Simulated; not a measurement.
All numbers below come from DFT PBE, scalar-relativistic, plane waves, PAW. Cutoff 420 eV, Γ-centred meshes of about 0.25 Å⁻¹ or finer for metals and 0.3 Å⁻¹ for insulators (2π included), Gaussian smearing. No spin polarisation.

These are static total energies at zero pressure.

Compare these two cells of AlRu₄, each relaxed at this level.

A. Space group I4/m (No. 87), tetragonal, a = 6.054 Å, c = 3.801 Å. Al is surrounded by 12 Ru at 2.69–2.72 Å; Ru has 9 Ru at 2.65–2.75 Å and 3 Al at 2.69–2.72 Å.

B. Space group P2_1/m (No. 11), monoclinic, a = 4.734 Å, b = 4.332 Å, c = 7.170 Å, β = 109.0°. Al has 12 Ru at 2.65–2.77 Å; Ru on its first site has 10 Ru at 2.66–2.77 Å and 2 Al at 2.71–2.76 Å; Ru on its second site has 9 Ru at 2.65–2.74 Å and 3 Al at 2.69–2.72 Å; Ru on its third site has 3 Al at 2.65–2.75 Å and 9 Ru at 2.66–2.75 Å; Ru on its fourth site is surrounded by 8 Ru at 2.63–2.77 Å and 4 Al at 2.66–2.77 Å.

Question: Which is lower in energy, and by how much?

Answer: B is lower, by 19 meV/atom. A has Al and Ru ordered on fcc sites, space group I4/m (No. 87), 13.9 Å³/atom and no gap on its mesh; B has Al and Ru ordered on hcp sites, space group P2_1/m (No. 11), 13.9 Å³/atom and no gap. Both come from trial cells of a structure search, whose lowest cell (P-3m1, 13.9 Å³/atom) lies 28 meV/atom below the lower of the two.

For metals, differences of a few meV/atom aren't resolved. Trial moments fell under 0.15 μB along the way in I4/m and P2_1/m; another start might hold them. Cells relaxed within their symmetry can be saddle points. Some types were kept out of the candidates beforehand, so the set may lack a known form.

Wall-clock times with 5 to 10 atoms in the input, where recorded: PBE single point (2 runs), 22 s to 1.8 min each; PBE cell relaxation (3 runs), 41 s to 6.6 min each. They ran on one thread of Arm Neoverse V2. Launch command: `dft run input.yaml --threads 1 --pin off --max-ram 2560MiB --backend cpu --events-out ev --progress --plain --runs-dir out`. The times give a sense of scale, and aren't a controlled comparison. The hosts were shared with other jobs. The program was a development build.
